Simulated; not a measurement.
Method: DFT PBE, scalar-relativistic, plane waves, PAW. Cutoff 420 eV, Γ-centred meshes of about 0.25 Å⁻¹ or finer for metals and 0.3 Å⁻¹ for insulators (2π included), Gaussian smearing. No spin polarisation.

Relaxed structures of Sn₄C, with energies over the first row. Coordination counts Sn atoms around C (those within 1.25 times the shortest such distance or 1.15 times the sum of covalent radii, 1.27 where that leaves under three).

| # | form | sites | V (Å³/atom) | coordination | ΔE (meV/atom) |
| --- | --- | --- | --- | --- | --- |
| 1 | P-3m1 | Sn 2d, 2d; C 1a | 22.8 | C 6 | 0 |
| 2 | Cmmm | Sn 4j, 4g; C 2c | 23.5 | C 6 | 48 |
| 3 | P-43m | Sn 4e; C 1a | 25.5 | C 4 | 88 |

A further structure, relaxed alike:

```
CELL_PARAMETERS angstrom
-3.20366 3.20366 3.20366
3.20366 -3.20366 3.20366
3.20366 3.20366 -3.20366
ATOMIC_POSITIONS crystal
Sn 0.00000 0.00000 0.60162
Sn 0.60162 0.00000 0.00000
Sn 0.00000 0.60162 0.00000
Sn 0.39838 0.39838 0.39838
C 0.00000 0.00000 0.00000
```

Question: Place it among the others.

Answer: It is the highest, 100 meV/atom above row 1, with space group I-43m (No. 217) and 26.3 Å³/atom. Counting Sn atoms around C, this cell has C 4 and row 1 has C 6. Around Sn lie 1 C at 2.21 Å, 6 Sn at 3.33 Å, 1 C at 3.34 Å and 3 Sn at 3.61 Å; C is surrounded by 4 Sn at 2.21 Å.

Even the lowest cell shown lies +0.55 eV/atom against the elements' standard structures at this level. The k mesh leaves some 4 meV/atom of noise in the energy of each metallic cell. Cells relaxed within their symmetry can be saddle points. Some types were kept out of the candidates beforehand, so the set may lack a known form.

Wall time of the runs, where recorded: PBE cell relaxation (4 runs, 5 atoms), 45 s to 3.3 min each on one thread; PBE phonon run, 4.9 min on 3 threads. They ran on Arm Neoverse V2. Launch command of the longest: `dft run input.yaml --threads 3 --pin off --max-ram 7680MiB --backend cpu --events-out ev --progress --plain --runs-dir out`. Each time covers all that its run computed. The hosts were shared, so the times are rough. The program was a development build.
